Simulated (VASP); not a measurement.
# MgSe in VASP: work function with PBE+D3(BJ)

Aim: the work function of MgSe with PBE+D3(BJ).

Everything below comes from runs of VASP 6.6.1. Logs are shortened: lines on timing, memory, paths and dates and some standing lists are left out, and cuts for length are marked.

**1. The structure**

The cell holds a slab with vacuum, 12 atoms: a = 3.833 Å, b = 3.833 Å, c = 27.552 Å, α = 90.00°, β = 90.00°, γ = 90.00°.

The cell was built by a generator and needn't be a form met in nature.

**2. Work function, PBE+D3(BJ)**

Contents of INCAR:

```
ALGO     = Normal         # electronic algorithm
DIPOL    = 0.5 0.5 0.500
EDIFF    = 1E-7           # SCF threshold, eV
ENCUT    = 520            # plane-wave cutoff, eV
GGA      = PE             # functional
IDIPOL   = 3            
ISIF     = 2              # what is computed and relaxed
ISMEAR   = 0              # smearing method
IVDW     = 12             # dispersion correction
KPAR     = 4            
LASPH    = True           # aspherical terms in the spheres
LCHARG   = True           # write CHGCAR
LDIPOL   = True         
LREAL    = False          # projectors in reciprocal space
LVACPOTAV= True         
LVHAR    = True         
LWAVE    = False          # write WAVECAR
NELM     = 80             # most SCF steps
PREC     = Accurate       # precision mode
SIGMA    = 0.03           # smearing width, eV
```

Contents of KPOINTS:

```
k-points
0
Gamma
  7 7 1
```

Contents of POSCAR:

```
MgSe                                    
1.0
    3.8329572000      0.0000000000      0.0000000000
    0.0000000000      3.8329572000      0.0000000000
    0.0000000000      0.0000000000     27.5515500000
  Mg              Se            
     6     6
Direct
     0.0000000000000000    0.0000000000000000    0.2594494840331681
     0.5000000000000000    0.5000000000000000    0.3489819907823029
     1.0000000000000000    0.0000000000000000    0.4525523674854112
     0.5000000000000000    0.5000000000000000    0.5474476325145887
     1.0000000000000000    1.0000000000000000    0.6510180092176970
     0.5000000000000000    0.5000000000000000    0.7405505159668320
     0.5000000000000000    0.5000000000000000    0.2495273134978223
     1.0000000000000000    0.0000000000000000    0.3540657567246907
     0.5000000000000000    0.5000000000000000    0.4497466563085329
     1.0000000000000000    1.0000000000000000    0.5502533436914672
     0.5000000000000000    0.5000000000000000    0.6459342432753095
     0.0000000000000000    0.0000000000000000    0.7504726865021779
```

Potentials or basis: VASP PAW PBE potentials, release 64 (Mg, Se).

The run is started by

```sh
cat potpaw_PBE.64/Mg/POTCAR potpaw_PBE.64/Se/POTCAR > POTCAR
mpirun -np 4 vasp_std > vasp.out
```

OUTCAR:

```text
EDIFF = 1E-7
   ENCUT = 520
   GGA = PE
   ISIF = 2
   ISMEAR = 0
   IVDW = 12
   LASPH = True
   LREAL = False
   NELM = 80
   PREC = Accurate
 IVDW          = 12

 ion  position               nearest neighbor table
   1  0.000  0.000  0.259-   8 2.61   7 2.72   7 2.72   7 2.72   7 2.72
   2  0.500  0.500  0.349-   8 2.71   8 2.71   8 2.71   8 2.71   7 2.74   9 2.78
   3  0.000  0.000  0.453-  10 2.69   9 2.71   9 2.71   9 2.71   9 2.71   8 2.71
   4  0.500  0.500  0.547-   9 2.69  10 2.71  10 2.71  10 2.71  10 2.71  11 2.71
   5  0.000  0.000  0.651-  11 2.71  11 2.71  11 2.71  11 2.71  12 2.74  10 2.78
   6  0.500  0.500  0.741-  11 2.61  12 2.72  12 2.72  12 2.72  12 2.72
   7  0.500  0.500  0.250-   1 2.72   1 2.72   1 2.72   1 2.72   2 2.74
   8  0.000  0.000  0.354-   1 2.61   3 2.71   2 2.71   2 2.71   2 2.71   2 2.71
   9  0.500  0.500  0.450-   4 2.69   3 2.71   3 2.71   3 2.71   3 2.71   2 2.78
  10  0.000  0.000  0.550-   3 2.69   4 2.71   4 2.71   4 2.71   4 2.71   5 2.78
  11  0.500  0.500  0.646-   6 2.61   4 2.71   5 2.71   5 2.71   5 2.71   5 2.71
  12  0.000  0.000  0.750-   6 2.72   6 2.72   6 2.72   6 2.72   5 2.74

  LATTYP: Found a simple tetragonal cell.
 ALAT       =     3.8329572000
 C/A-ratio  =     7.1880661751

  Lattice vectors:

 A1 = (   3.8329572000,   0.0000000000,   0.0000000000)
 A2 = (   0.0000000000,   3.8329572000,   0.0000000000)
 A3 = (   0.0000000000,   0.0000000000,  27.5515500000)

Analysis of symmetry for initial positions (statically):
=====================================================================
 Subroutine PRICEL returns:
 Original cell was already a primitive cell.

 Routine SETGRP: Setting up the symmetry group for a
 simple tetragonal supercell.

 Subroutine GETGRP returns: Found 16 space group operations
 (whereof  8 operations were pure point group operations)
 out of a pool of 16 trial point group operations.

The static configuration has the point symmetry C_4v.
 The point group associated with its full space group is D_4h.

Analysis of symmetry for dynamics (positions and initial velocities):
=====================================================================
 Subroutine PRICEL returns:
 Original cell was already a primitive cell.

 Routine SETGRP: Setting up the symmetry group for a
 simple tetragonal supercell.

 Subroutine GETGRP returns: Found 16 space group operations
 (whereof  8 operations were pure point group operations)
 out of a pool of 16 trial point group operations.

The dynamic configuration has the point symmetry C_4v.
 The point group associated with its full space group is D_4h.

 Subroutine INISYM returns: Found 16 space group operations
 (whereof  8 operations are pure point group operations),
 and found     1 'primitive' translations

----------------------------------------------------------------------------------------

                                     Primitive cell

  volume of cell :     404.7753

  direct lattice vectors                    reciprocal lattice vectors
     3.832957200  0.000000000  0.000000000     0.260895165  0.000000000  0.000000000
     0.000000000  3.832957200  0.000000000     0.000000000  0.260895165  0.000000000
     0.000000000  0.000000000 27.551550000     0.000000000  0.000000000  0.036295599

  length of vectors
     3.832957200  3.832957200 27.551550000     0.260895165  0.260895165  0.036295599

  position of ions in fractional coordinates (direct lattice)
     0.000000000  0.000000000  0.259449484
     0.500000000  0.500000000  0.348981991
     0.000000000  0.000000000  0.452552367
     0.500000000  0.500000000  0.547447633
     0.000000000  0.000000000  0.651018009
     0.500000000  0.500000000  0.740550516
     0.500000000  0.500000000  0.249527313
     0.000000000  0.000000000  0.354065757
     0.500000000  0.500000000  0.449746656
     0.000000000  0.000000000  0.550253344
     0.500000000  0.500000000  0.645934243
     0.000000000  0.000000000  0.750472687

  ion indices of the primitive-cell ions
   primitive index   ion index
                 1           1
                 2           2
                 3           3
                 4           4
                 5           5
                 6           6
                 7           7
                 8           8
                 9           9
                10          10
                11          11
                12          12

----------------------------------------------------------------------------------------

 KPOINTS: k-points

Automatic generation of k-mesh.
 Grid dimensions read from file:
 generate k-points for:    7    7    1

 Generating k-lattice:

  Cartesian coordinates                     Fractional coordinates (reciprocal lattice)
     0.037270738  0.000000000  0.000000000     0.142857143  0.000000000  0.000000000
     0.000000000  0.037270738  0.000000000     0.000000000  0.142857143  0.000000000
     0.000000000  0.000000000  0.036295599     0.000000000  0.000000000  1.000000000

  Length of vectors
     0.037270738  0.037270738  0.036295599

  Shift w.r.t. Gamma in fractional coordinates (k-lattice)
     0.000000000  0.000000000  0.000000000

 Subroutine IBZKPT returns following result:
 ===========================================

 Found     10 irreducible k-points:

 Following reciprocal coordinates:
            Coordinates               Weight
  0.000000  0.000000  0.000000      1.000000
  0.142857  0.000000  0.000000      4.000000
  0.285714  0.000000  0.000000      4.000000
  0.428571  0.000000  0.000000      4.000000
  0.142857  0.142857  0.000000      4.000000
  0.285714  0.142857  0.000000      8.000000
  0.428571  0.142857  0.000000      8.000000
  0.285714  0.285714  0.000000      4.000000
  0.428571  0.285714  0.000000      8.000000
  0.428571  0.428571  0.000000      4.000000
   k-points           NKPTS =     10   k-points in BZ     NKDIM =     10   number of bands    NBANDS=     31
   number of dos      NEDOS =    301   number of ions     NIONS =     12
   total plane-waves  NPLWV = 189000
   dimension x,y,z NGX =    30 NGY =   30 NGZ =  210
   dimension x,y,z NGXF=    60 NGYF=   60 NGZF=  420
   ions per type =               6   6
   NGX,Y,Z   is equivalent  to a cutoff of  13.01, 13.01, 12.67 a.u.
   NGXF,Y,Z  is equivalent  to a cutoff of  26.02, 26.02, 25.34 a.u.
 SYSTEM =  unknown system
   PREC   = accura    normal or accurate (medium, high low for compatibility)
   ISTART =      0    job   : 0-new  1-cont  2-samecut
   ICHARG =      2    charge: 1-file 2-atom 10-const
   ISPIN  =      1    spin polarized calculation?
   LNONCOLLINEAR =      F non collinear calculations
   LSORBIT =      F    spin-orbit coupling
   LASPH  =      T    aspherical Exc in radial PAW
   ENCUT  =  520.0 eV  38.22 Ry    6.18 a.u.   7.13  7.13 51.23*2*pi/ulx,y,z
   NELM   =     80;   NELMIN=  2; NELMDL= -5     # of ELM steps
   EDIFF  = 0.1E-06   stopping-criterion for ELM
   LREAL  =      F    real-space projection
   EDIFFG = 0.1E-05   stopping-criterion for IOM
   NSW    =      0    number of steps for IOM
   IBRION =     -1    ionic relax: 0-MD 1-quasi-New 2-CG
   NFREE  =      0    steps in history (QN), initial steepest desc. (CG)
   ISIF   =      2    stress and relaxation
   ISYM   =      2    0-nonsym 1-usesym 2-fastsym
   POTIM  = 0.5000    time-step for ionic-motion
   TEBEG  =    0.0;   TEEND  =   0.0 temperature during run
   PSTRESS=    0.0 pullay stress
   NELECT =      48.0000    total number of electrons
   NUPDOWN=      -1.0000    fix difference up-down
   EMIN   =  10.00;   EMAX   =-10.00  energy-range for DOS
   EFERMI =   0.00;   METHOD = LEGACY
   ISMEAR =     0;   SIGMA  =   0.03  broadening in eV -4-tet -1-fermi 0-gaus
   EFERMI_NEDOS =   21; number of points for ismear=-14 and -15
   IALGO  =     38    algorithm
   IMIX   =      4    mixing-type and parameters
     AMIX     =   0.40;   BMIX     =  1.00
     AMIX_MAG =   1.60;   BMIX_MAG =  1.00
  volume/ion in A,a.u.               =      33.73       227.63
  Fermi-wavevector in a.u.,A,eV,Ry     =   0.804298  1.519904  8.801555  0.646896
  Thomas-Fermi vector in A             =   1.912329
   LORBIT       =      0    0 simple, 1 ext, 2 COOP (PROOUT), +10 PAW based schemes
   GGA     = PE    functional components
   LHFCALC =     F    Hartree Fock is set to
   AEXX    =    0.0000 exact exchange contribution
   IVDW    =    12    specifies the selected vdW correction
   LEPSILON=     F    determine dielectric tensor
   LRPA    =     F    only Hartree local field effects (RPA)
 non-spin polarized calculation
 Gauss-broadening in eV      SIGMA  =   0.03
  energy-cutoff  :      520.00
  volume of cell :      404.78
 maximum number of plane-waves:     10934
 NGX is ok and might be reduce to    30
   NGX = 15   NGY = 15   NGZ =103

 dipolmoment           0.000000      0.000000     -0.000000 electrons x Angstroem

 number of electron      48.0000005 magnetization

 dipolmoment           0.000000      0.000000      0.000000 electrons x Angstroem

 Free energy of the ion-electron system (eV)
  ---------------------------------------------------
  ext. energy  EPLUGINS =         0.00000000
  ---------------------------------------------------
  free energy    TOTEN  =       -44.34218095 eV

  energy without entropy =      -44.34218095  energy(sigma->0) =      -44.34218095

 E-fermi :  -0.0328     XC(G=0):  -6.1462

 val. band max:       -0.2079023260   @ k =   0.0000   0.0000   0.0000
 cond. band min:       1.9233494237   @ k =   0.0000   0.0000   0.0000
 fundamental gap:      2.1312517496
 Fermi energy:        -0.0327656152

 k-point     1 :       0.0000    0.0000    0.0000
  band No.  band energies     occupation
      1     -13.0647      2.00000
      2     -12.8771      2.00000
      3     -12.4605      2.00000
      4     -12.1166      2.00000
      5     -11.8933      2.00000
      6     -11.7028      2.00000
[... 329 lines left out ...]
     30       3.7534      0.00000
     31       4.1580      0.00000

------------------------ aborting loop because EDIFF is reached ----------------------------------------

 Edisp (eV)   -3.93907

 E8    (eV) :    -1.7117

  FORCE on cell =-STRESS in cart. coord.  units (eV):
  Direction    XX          YY          ZZ          XY          YZ          ZX
  --------------------------------------------------------------------------------------
  -------------------------------------------------------------------------------------
  Total      -2.20263    -2.20263     0.06800     0.00000     0.00000     0.00000
  in kB      -8.71843    -8.71843     0.26915     0.00000     0.00000     0.00000
  external pressure =       -5.72 kB  Pullay stress =        0.00 kB

 VOLUME and BASIS-vectors are now :
 -----------------------------------------------------------------------------
  energy-cutoff  :      520.00
  volume of cell :      404.78
      direct lattice vectors                 reciprocal lattice vectors
     3.832957200  0.000000000  0.000000000     0.260895165  0.000000000  0.000000000
     0.000000000  3.832957200  0.000000000     0.000000000  0.260895165  0.000000000
     0.000000000  0.000000000 27.551550000     0.000000000  0.000000000  0.036295599

 POSITION                                       TOTAL-FORCE (eV/Angst)
 -----------------------------------------------------------------------------------
      0.00000      0.00000      7.14824         0.000000      0.000000     -0.003682
      1.91648      1.91648      9.61499         0.000000     -0.000000     -0.003983
      0.00000      0.00000     12.46852         0.000000      0.000000      0.001520
      1.91648      1.91648     15.08303         0.000000      0.000000     -0.001520
      0.00000      0.00000     17.93656         0.000000     -0.000000      0.003983
      1.91648      1.91648     20.40331         0.000000     -0.000000      0.003682
      1.91648      1.91648      6.87486         0.000000     -0.000000     -0.003416
      0.00000      0.00000      9.75506         0.000000      0.000000      0.000351
      1.91648      1.91648     12.39122         0.000000     -0.000000      0.002676
      0.00000      0.00000     15.16033         0.000000      0.000000     -0.002676
      1.91648      1.91648     17.79649         0.000000     -0.000000     -0.000351
      0.00000      0.00000     20.67669         0.000000      0.000000      0.003416
 -----------------------------------------------------------------------------------
    total drift:                                0.000000      0.000000      0.000000

  FREE ENERGIE OF THE ION-ELECTRON SYSTEM (eV)
  ---------------------------------------------------
  free  energy   TOTEN  =       -48.2812541142 eV

  energy  without entropy=      -48.2812541142  energy(sigma->0) =      -48.28125411

 vacuum level on the upper side and lower side of the slab         5.070         5.070
```

It took 1.9 min on 4 MPI ranks of AMD EPYC 7R13 (Zen 3), shared host; peak memory 0.46 GiB.

Results:

```yaml
Free_energy: -48.2813 eV
Largest_force: 0.004 eV/Å
Band_gap_on_the_k_mesh: 2.13 eV, direct
Dispersion_energy_per_atom: -0.328 eV
Ionisation_potential_of_the_upper_face: 5.28 eV
```

Forces on the atoms (eV/Å):
```
Mg   0.000  0.000 -0.004
Mg   0.000  0.000 -0.004
Mg   0.000  0.000  0.002
Mg   0.000  0.000 -0.002
Mg   0.000  0.000  0.004
Mg   0.000  0.000  0.004
Se   0.000  0.000 -0.003
Se   0.000  0.000  0.000
Se   0.000  0.000  0.003
Se   0.000  0.000 -0.003
Se   0.000  0.000  0.000
Se   0.000  0.000  0.003
```
